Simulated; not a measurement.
The calculation used DFT PBE, scalar-relativistic, plane waves, PAW. Settings: cutoff 420 eV, Γ-centred meshes spaced at most about 0.3 Å⁻¹, and about 0.25 Å⁻¹ or finer for metals (2π included), Gaussian smearing. Collinear spin in cells that started with moments and kept them past the coarse steps, no spin elsewhere.

These are static total energies at zero pressure. All come from trial cells, and lower structures may exist.

**Question.** Order these relaxed structures of NbVS3 by energy, lowest first, with the energy over the lowest of them.
A.

```xyz
5
Lattice="4.5442 0.0000 0.0000 0.0000 4.5442 0.0000 0.0000 0.0000 4.5442" Properties=species:S:1:pos:R:3 pbc="T T T"
Nb    0.0000    0.0000    0.0000
V     2.2721    2.2721    2.2721
S     0.0000    2.2721    2.2721
S     2.2721    0.0000    2.2721
S     2.2721    2.2721    0.0000
```

B.

```xyz
5
Lattice="4.7723 0.0000 0.0000 0.0000 4.7723 0.0000 0.0000 0.0000 4.7723" Properties=species:S:1:pos:R:3 pbc="T T T"
Nb    2.3862    2.3862    2.3862
V     0.0000    0.0000    0.0000
S     0.0000    2.3862    2.3862
S     2.3862    0.0000    2.3862
S     2.3862    2.3862    0.0000
```

C.

```xyz
5
Lattice="4.6491 0.0000 0.0000 0.0000 4.6491 0.0000 0.0000 0.0000 6.3710" Properties=species:S:1:pos:R:3 pbc="T T T"
Nb    0.0000    0.0000    3.1676
V     2.3246    2.3246    2.6273
S     2.3246    0.0000    2.2094
S     0.0000    0.0000    5.3187
S     0.0000    2.3246    2.2094
```

**Answer.** C (0 meV/atom), B (514 meV/atom), A (609 meV/atom). Forms: C P4mm, moments up to 2.0 μB; B cubic perovskite type, Pm-3m, moments up to 3.2 μB; A cubic perovskite type, Pm-3m, moments up to 2.3 μB. Counting S atoms around Nb and V (those within 1.25 times the shortest such distance or 1.15 times the sum of covalent radii, 1.27 where that leaves under three; a plus sign parts nearer from farther groups; the shortest distance is added where it exceeds 1.18 times the sum of covalent radii): C has Nb 1+4, V 4; B has Nb 6, V 12 from 3.4 Å; A has Nb 12 from 3.2 Å, V 6.

Weakly bound directions are ill-defined at this level, which has no dispersion term (P4mm), and this can change margins and order among such cells. No Hubbard U is applied to the 3d shell of V. The magnetic state reached may not be the lowest. Cells relaxed within their symmetry can be saddle points. Some structure types and database cells were kept out of the candidates from the start, so a known form may be missing.

Time and hardware: 3 of the runs behind this (PBE cell relaxation; inputs of 5 atoms) took 27 to 58 s of wall time each, on one thread of AMD EPYC 9R45 (Zen 5). Launch command: `dft run input.yaml --threads 1 --pin off --max-ram 2560MiB --backend cpu --events-out ev --progress --plain --runs-dir out`. The hosts were shared, so the times are rough. The program was a development build.
